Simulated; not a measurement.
System: NbC (rock salt type, first atom moved by 0.06 Å along [111]), 2 atoms in the cell.

```
Nb C
1.0
     0.00000    2.24500    2.24500
     2.24500    0.00000    2.24500
     2.24500    2.24500    0.00000
Nb C
1 1
Direct
  0.00772 0.00772 0.00772
  0.50000 0.50000 0.50000
```

Code and potentials: built-in PAW hard set, 700 eV. Settings: k-mesh 4×4×4 Γ-centred; Fermi–Dirac smearing of 0.1 eV; no spin polarisation. For HSE06: exchange singularity: Wigner-Seitz.

Plain PBE gives:

```
Pressure : 0.99 GPa
```

```csv
atom,Fx (eV/Å),Fy (eV/Å),Fz (eV/Å)
Nb1,-0.203,-0.203,-0.203
C2,0.203,0.203,0.203
```

What changes under HSE06?

The pressure goes down by 7.09 GPa to -6.10 GPa; the forces move by 15 meV/Å (rms):

| atom | Fx (eV/Å) | Fy (eV/Å) | Fz (eV/Å) |
| --- | --- | --- | --- |
| Nb1 | -0.194 | -0.194 | -0.194 |
| C2 | 0.194 | 0.194 | 0.194 |

The stress includes the program's correction for the finite plane-wave basis.

The k-mesh is coarse, so these values belong to this mesh and can lie far from the converged ones. Potentials made with PBE were used with another functional (at least in: built-in PAW hard set, 700 eV (HSE06)).

One of the runs behind this (2 atoms in its input), took 1.4 s on one thread (processor not recorded). Launch command: `dft run input.yaml --threads 1`. The host was shared, so the time is rough. The program was a development build.
